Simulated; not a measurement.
# LaTe2 (UAs2 type): a single-point run

Wanted: a converged single-point run for LaTe2 (UAs2 type), and a check of what comes out. The structure is shown as the input types it.

Method: DFT PBE, scalar-relativistic, plane waves, PAW.

## 1. The starting structure

The structure is tetragonal, space group P4/nmm (No. 129). Conventional cell: a = 4.576 Å, b = 4.576 Å, c = 9.254 Å, α = 90.00°, β = 90.00°, γ = 90.00°. La (site symmetry 4mm) has 9 Te at 3.34 to 3.41 Å as nearest neighbours. Te (site symmetry 4mm) is surrounded by 5 La at 3.34 to 3.35 Å. Te (site symmetry -4m2) has 4 Te at 3.24 Å and 4 La at 3.41 Å as nearest neighbours.

Structure file:

```
La Te
1.0
     4.57588    0.00000    0.00000
     0.00000    4.57588    0.00000
     0.00000    0.00000    9.25446
La Te
2 4
Direct
  0.50000 0.00000 0.27351
  0.00000 0.50000 0.72649
  0.50000 0.00000 0.63412
  0.00000 0.50000 0.36588
  0.00000 0.00000 0.00000
  0.50000 0.50000 0.00000
```

## 2. The run

The input, input.yaml:

```yaml
crystal:
  lattice:
    - [4.5758788848, 0.0, 0.0]
    - [0.0, 4.5758788848, 0.0]
    - [0.0, 0.0, 9.2544643921]
  atoms:
    - { symbol: La, position: [0.5, 0.0, 0.2735074517] }
    - { symbol: La, position: [0.0, 0.5, 0.7264925483] }
    - { symbol: Te, position: [0.5, 0.0, 0.6341231938] }
    - { symbol: Te, position: [0.0, 0.5, 0.3658768062] }
    - { symbol: Te, position: [0.0, 0.0, 0.0] }
    - { symbol: Te, position: [0.5, 0.5, 0.0] }
basis:
  ecutwfc: 420
  ecutrho_ratio: 4
kpoints:
  mp_grid: { grid: [1, 1, 1] }
hamiltonian:
  xc: pbe
scf:
  occupations: { method: gaussian, width: 0.05 }
  max_iter: 60
output:
  forces: true
  stress: true
```

Launch:

```console
dft run input.yaml --threads 4 --pin off --max-ram 8192MiB --backend cpu --events-out ev --progress --plain --runs-dir out
```

**Question.** How will this run end, and is anything wrong with its input?

The run converged and reported no error. That alone doesn't make the input a sound one.

In the input, kpoints.mp_grid.grid is [1, 1, 1]. The zone is sampled at a single point, which suits only large cells or molecules.

To check: set kpoints.mp_grid.grid to [6, 6, 4].

Cost: of two timed runs behind this (inputs of 6 atoms), the shorter took 0.5 s of wall time and the longer 17 s, on 4 threads of Intel Xeon 6975P-C (Granite Rapids). For example: PBE single point, 17 s. The hosts were shared with other jobs. The program was a development build.
